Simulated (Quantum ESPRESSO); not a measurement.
TiAs:

```
CELL_PARAMETERS angstrom
3.58633 0.00000 0.00000
0.00000 3.58633 0.00000
0.00000 0.00000 2.80932
ATOMIC_POSITIONS crystal
Ti 0.00000 0.00000 0.00000
As 0.50000 0.50000 0.00000
```

The cell was built by a generator and needn't be a form met in nature.

Base run:

```yaml
Program: Quantum ESPRESSO 7.5
Functional: LDA
Potentials_or_basis: PseudoDojo 0.4.1 SR LDA stringent
Cutoff: 1361 eV
Density_cutoff: 5442 eV
k_mesh: 8 × 8 × 9
Occupations: fermi-dirac, width 0.05 eV
Spin: no spin polarisation
```

Its results: band gap on the k mesh none (metal or under the smearing width); pressure -2.8 GPa.

Task: The run is repeated on the same cell with these changes: potentials or basis from PseudoDojo 0.4.1 SR LDA stringent to JTH 2.0 LDA; cutoff from 1361 eV to 490 eV; density cutoff from 5442 eV to 2939 eV; valence electrons from 35 to 27. What comes out?

Result: Band gap on the k mesh none (metal or under the smearing width); pressure -2.3 GPa.

Caveats: the cutoff is low for these files, which shifts pressure and relaxed volume (some runs).

Time and hardware: of two timed runs behind this (LDA band structure; inputs of 2 atoms), the shorter took 32 s of wall time and the longer 2.2 min, on one thread of Arm Neoverse V2. The hosts were shared, so the times are rough.
